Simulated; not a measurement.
The calculation used DFT PBE, scalar-relativistic, plane waves, PAW. All cells share a 420 eV cutoff and Γ-centred k meshes spaced about 0.3 Å⁻¹ or finer (0.25 for metals, 2π included). No spin polarisation.

These are static total energies at zero pressure.

Compare these two cells of Mg₃ZnO₄, each relaxed at this level.

A.

```cif
data_structure
_symmetry_space_group_name_H-M 'P4/mmm'
_symmetry_Int_Tables_number 123
_cell_length_a 3.0247
_cell_length_b 3.0247
_cell_length_c 8.5408
_cell_angle_alpha 90.000
_cell_angle_beta 90.000
_cell_angle_gamma 90.000
_cell_volume 78.14
loop_
_atom_site_label
_atom_site_type_symbol
_atom_site_symmetry_multiplicity
_atom_site_Wyckoff_symbol
_atom_site_fract_x
_atom_site_fract_y
_atom_site_fract_z
_atom_site_occupancy
Mg1 Mg 2 h 0.50000 0.50000 0.75058 1
Mg2 Mg 1 b 0.00000 0.00000 0.50000 1
Zn1 Zn 1 a 0.00000 0.00000 0.00000 1
O1 O 2 g 0.00000 0.00000 0.25270 1
O2 O 1 c 0.50000 0.50000 0.00000 1
O3 O 1 d 0.50000 0.50000 0.50000 1
```

B.

```cif
data_structure
_symmetry_space_group_name_H-M 'Pmmm'
_symmetry_Int_Tables_number 47
_cell_length_a 3.0260
_cell_length_b 4.2701
_cell_length_c 6.0426
_cell_angle_alpha 90.000
_cell_angle_beta 90.000
_cell_angle_gamma 90.000
_cell_volume 78.08
loop_
_atom_site_label
_atom_site_type_symbol
_atom_site_symmetry_multiplicity
_atom_site_Wyckoff_symbol
_atom_site_fract_x
_atom_site_fract_y
_atom_site_fract_z
_atom_site_occupancy
Mg1 Mg 1 d 0.50000 0.00000 0.50000 1
Mg2 Mg 2 r 0.00000 0.50000 0.24990 1
Zn1 Zn 1 b 0.50000 0.00000 0.00000 1
O1 O 1 h 0.50000 0.50000 0.50000 1
O2 O 1 f 0.50000 0.50000 0.00000 1
O3 O 2 q 0.00000 0.00000 0.74389 1
```

Problem. Which arrangement of the elements on these sites is preferred, and by what margin?

Solution. They are level within the accuracy (1 meV/atom apart, with B the lower in these runs). The two share one framework of sites and differ in which element sits where. A has Mg and Zn ordered on rock salt sites, space group P4/mmm (No. 123), 9.8 Å³/atom and a gap of 2.48 eV on its mesh; B has Mg and Zn ordered on rock salt sites, space group Pmmm (No. 47), 9.8 Å³/atom and a gap of 2.81 eV. Counting O atoms around Mg and Zn (those within 1.25 times the shortest such distance or 1.15 times the sum of covalent radii), A and B both have Mg 6, Zn 6. Both come from trial cells of a structure search.

Kohn–Sham gaps at this level usually fall short of measured ones. With atoms moved at random, B came back. A had no clear such test and can be a saddle point.

Timing: of two of the runs behind this (PBE cell relaxation; inputs of 8 atoms), the shorter took 56 s of wall time and the longer 60 s, on one thread of Intel Xeon at 2.7 GHz. Launch command: `dft run input.yaml --threads 1 --pin off --max-ram 2560MiB --backend cpu --events-out ev --progress --plain --runs-dir out`. The hosts were shared, and the program was a development build.
